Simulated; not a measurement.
All numbers below come from DFT PBE, scalar-relativistic, plane waves, PAW, and for the lanthanide a 4f-in-core norm-conserving potential. Settings: cutoff 690 eV, Γ-centred meshes spaced at most about 0.3 Å⁻¹, and about 0.25 Å⁻¹ or finer for metals (2π included), Gaussian smearing. No spin polarisation in the final relaxations.

Temperature and zero-point effects are left out. All come from trial cells, and lower structures may exist.

**Question.** These unrelaxed guesses for SmBiH3 are each relaxed within their symmetry. Order them by the energy at which they end, lowest first.
1.

```xyz
5
Lattice="4.3085 0.0000 0.0000 0.0000 4.3085 0.0000 0.0000 0.0000 4.3085" Properties=species:S:1:pos:R:3 pbc="T T T"
Sm    0.0000    0.0000    0.0000
Bi    2.1542    2.1542    2.1542
H     2.1542    2.1542    0.0000
H     0.0000    2.1542    2.1542
H     2.1542    0.0000    2.1542
```

2.

```xyz
5
Lattice="4.3071 0.0000 0.0000 0.0000 4.3071 0.0000 0.0000 0.0000 4.2326" Properties=species:S:1:pos:R:3 pbc="T T T"
Sm    2.1535    2.1535    0.0000
Bi    0.0000    0.0000    0.0000
H     2.1535    0.0000    2.1163
H     0.0000    2.1535    2.1163
H     2.1535    2.1535    2.1163
```

3.

```xyz
5
Lattice="4.6048 0.0000 0.0000 -2.3024 3.9879 0.0000 0.0000 0.0000 5.4566" Properties=species:S:1:pos:R:3 pbc="T T T"
Sm    2.3024    1.3293    2.7283
Bi    0.0000    0.0000    0.0000
H     1.0726    2.0393    0.0000
H     0.0000    3.8972    0.0000
H    -1.0726    2.0393    0.0000
```

4.

```xyz
5
Lattice="4.3735 0.0000 0.0000 0.0000 4.3735 0.0000 0.0000 0.0000 4.3735" Properties=species:S:1:pos:R:3 pbc="T T T"
Sm    2.1867    2.1867    2.1867
Bi    0.0000    0.0000    0.0000
H     0.0000    2.1867    2.1867
H     2.1867    0.0000    2.1867
H     2.1867    2.1867    0.0000
```

**Answer.** 3 (ends in P-6m2, 0 meV/atom), 4 (ends in Pm-3m, cubic perovskite type, 60 meV/atom), 2 (ends in P4/mmm, 0.35 eV/atom), 1 (ends in Pm-3m, cubic perovskite type, 0.50 eV/atom).

These runs have no spin–orbit coupling, which can matter for Bi. With hydrogen, zero-point motion can shift such differences by 10 meV/atom or more. Cells relaxed within their symmetry can be saddle points. Some structure types and database cells were kept out of the candidates from the start, so a known form may be missing.

The lanthanide is trivalent by construction, without f bands, f moments or other valences.

Cost: 4 of the runs behind this (PBE cell relaxation; inputs of 5 atoms) took 46 s to 6 min of wall time each, on one thread of Intel Xeon at 2.7 GHz. Launch command: `dft run input.yaml --threads 1 --pin off --max-ram 2560MiB --backend cpu --events-out ev --progress --plain --runs-dir out`. The hosts were shared with other jobs. The program was a development build.
